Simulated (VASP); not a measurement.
**K2H under changes of volume**

One of the cells (45.537 Å³/atom); the others are scaled copies at fixed shape and fractional positions:

```xyz
3
Lattice="4.4866 0.0000 0.0000 -2.2433 3.8855 0.0000 0.0000 0.0000 7.8366" Properties=species:S:1:pos:R:3 pbc="T T T"
K     0.0000    2.5903    0.1649
K     2.2433    1.2951    3.7977
H     0.0000    2.5903    2.8945
```

The cell was built by a generator and needn't be a form met in nature.

```yaml
Program: VASP 6.6.1
Functional: PBE
Potentials_or_basis: VASP PAW PBE potentials, release 64 (K_sv, H)
Cutoff: 520 eV
k_mesh: 7 × 7 × 4
Occupations: fermi-dirac, width 0.05 eV
Spin: no spin polarisation
```

| volume (Å³/atom) | energy over the lowest point (meV/atom) | pressure (GPa) | largest force (eV/Å) |
| --- | --- | --- | --- |
| 41.965 | 3.30 | 0.4 | 0.053 |
| 42.858 | 1.28 | 0.3 | 0.034 |
| 43.751 | ? | ? | ? |
| 45.537 | 0.00 | -0.1 | 0.016 |
| 46.430 | 0.94 | -0.2 | 0.029 |
| 47.323 | 2.46 | -0.3 | 0.042 |

Problem. What does the run at 43.751 Å³/atom give?

Solution. Energy over the lowest point 0.10 meV/atom; pressure 0.1 GPa; largest force 0.017 eV/Å.

Worked out: A Birch-Murnaghan fit of order 3 (a polynomial in V^(-2/3)) to the other rows has its minimum at 44.70 Å³/atom with B0 = V·E''(V) = 6.3 GPa and B' = 3.7 at fixed shape and positions, which overstates the stiffness. It gives 0.11 meV/atom at 43.751 Å³/atom, against the run's 0.10, and -dE/dV = 0.1 GPa, against 0.1.

Energies are extrapolated to zero smearing.

Timing: 6 timed runs behind this (PBE equation of state; inputs of 3 atoms) needed 73 to 92 s of wall time each (median 91 s), on one MPI rank of AMD EPYC 9R45 (Zen 5). Launch command: `mpirun -np 1 vasp_std > vasp.out`. The hosts were shared, so the times are rough.
